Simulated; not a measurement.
# Hf2ZrC3: competing structures

All numbers below come from DFT PBE, scalar-relativistic, plane waves, PAW. All cells share a 420 eV cutoff and Γ-centred k meshes spaced at most about 0.3 Å⁻¹ (about 0.25 or finer for metals, 2π included). Spin is collinear in cells that carry moments; the others ran without spin or lost their moments.

Formation energies are uncorrected and refer to the elements' standard structures at the same level.

All energies are static (0 K, no zero-point motion). The comparison covers the computed candidates alone. For metals, differences of a few meV/atom aren't resolved. Spin–orbit coupling, which can matter for Hf, is left out. The reference form of C is held partly by dispersion forces, which this level lacks. Another magnetic order may lie lower.

Invented guesses were relaxed alike, and ends that match in structure, energy and magnetic state were merged. ΔE counts from the first row. Coordination counts C atoms around Hf and Zr (those within 1.25 times the shortest such distance or 1.15 times the sum of covalent radii, 1.27 where that leaves under three; a plus sign parts nearer from farther groups; the shortest distance is added where it exceeds 1.18 times the sum of covalent radii; a slash parts the counts of unlike sites). The ends were matched against large subsets of the Crystallography Open Database and the Materials Project, so a missing match doesn't prove that a structure is unreported.

```csv
#,reached from,type and space group,atoms,Å³/atom,coordination,ΔE (meV/atom),gap on mesh (eV),moments,in databases
1,a cell proposed by chemical analogy,P-3m1 (No. 164),6,12.7,"Hf 6, Zr 6",0,0.00,none,no match
2,a cell proposed by chemical analogy,P-3m1 (No. 164),12,12.7,"Hf 6, Zr 6",0,0.00,none,no match
3,a cell proposed by chemical analogy,C2/m (No. 12),12,12.7,"Hf 6, Zr 6",0,0.00,none,no match
4,a cell proposed by chemical analogy,Immm (No. 71),6,12.7,"Hf 6, Zr 6",1,0.00,none,no match
5,a cell proposed by chemical analogy,I4/mmm (No. 139),6,12.7,"Hf 6, Zr 6",1,0.00,none,no match
6,Zr2CoMo3 type (R-3m),R-3m (No. 166),6,15.6,"Hf 3, Zr 6",1088,0.00,none,no match
7,HoCo3B2 type (P6/mmm),P6/mmm (No. 191),6,14.4,"Hf 6, Zr 12 from 3.2 Å",1229,0.00,none,no match
8,random cell,P-6m2 (No. 187),6,15.6,"Hf 3/6, Zr 5",1879,0.00,none,no match
9,random cell,P6/mmm (No. 191),6,15.8,"Hf 6, Zr 12+12 from 4.8 Å",2084,0.00,"parallel, 0.3 μB",no match
10,random cell,P4/mmm (No. 123),6,17.0,"Hf 2, Zr 2",3156,0.00,none,no match
```

The first two are tied within the noise. The first: Space group P-3m1 (No. 164), trigonal, a = 3.302 Å, c = 8.092 Å. Around Zr lie 6 C at 2.35 Å, 6 Zr at 3.30 Å and 6 Hf at 3.31 Å; around Hf lie 6 C at 2.33 Å, 9 Hf at 3.29–3.30 Å and 3 Zr at 3.31 Å; C on a site of symmetry 3m is surrounded by 3 Hf at 2.33 Å and 3 Zr at 2.35 Å; C on a site of symmetry -3m is surrounded by 6 Hf at 2.33 Å. Its energy over the elements is −0.90 eV/atom. It lies below the elements, which doesn't yet make it stable against other compounds or structures. An observed structure of this formula, if there is one, may be missing.

```
CELL_PARAMETERS angstrom
3.30218 0.00000 0.00000
-1.65109 2.85977 0.00000
0.00000 0.00000 8.09187
ATOMIC_POSITIONS crystal
Zr 0.00000 0.00000 0.00000
Hf 0.66667 0.33333 0.66566
Hf 0.33333 0.66667 0.33434
C 0.33333 0.66667 0.83059
C 0.66667 0.33333 0.16941
C 0.00000 0.00000 0.50000
```

The second: Space group P-3m1 (No. 164), trigonal, a = 3.302 Å, c = 16.185 Å. Zr has 6 C at 2.34–2.35 Å, 9 Zr at 3.30–3.33 Å and 3 Hf at 3.31 Å; Hf on its first site is surrounded by 6 C at 2.33 Å, 9 Hf at 3.29–3.30 Å and 3 Zr at 3.31 Å; Hf on its second site is surrounded by 6 C at 2.33 Å; C on a site of symmetry 3m is surrounded by 6 Hf at 2.33 Å; 3 more sites not described. Counting C atoms around Hf and Zr, the first and the second both have Hf 6, Zr 6. Cells relaxed within their symmetry can be saddle points.

```xyz
12
Lattice="3.3021 0.0000 0.0000 -1.6510 2.8597 0.0000 0.0000 0.0000 16.1846" Properties=species:S:1:pos:R:3 pbc="T T T"
Zr    1.6510    0.9532    1.3654
Zr    0.0000    1.9064   14.8192
Hf    0.0000    0.0000    4.0705
Hf    1.6510    0.9532    9.4331
Hf    0.0000    1.9064    6.7516
Hf    0.0000    0.0000   12.1141
C     1.6510    0.9532    5.4124
C     0.0000    1.9064    2.7368
C     0.0000    0.0000    8.0923
C     0.0000    0.0000    0.0000
C     1.6510    0.9532   13.4479
C     0.0000    1.9064   10.7723
```
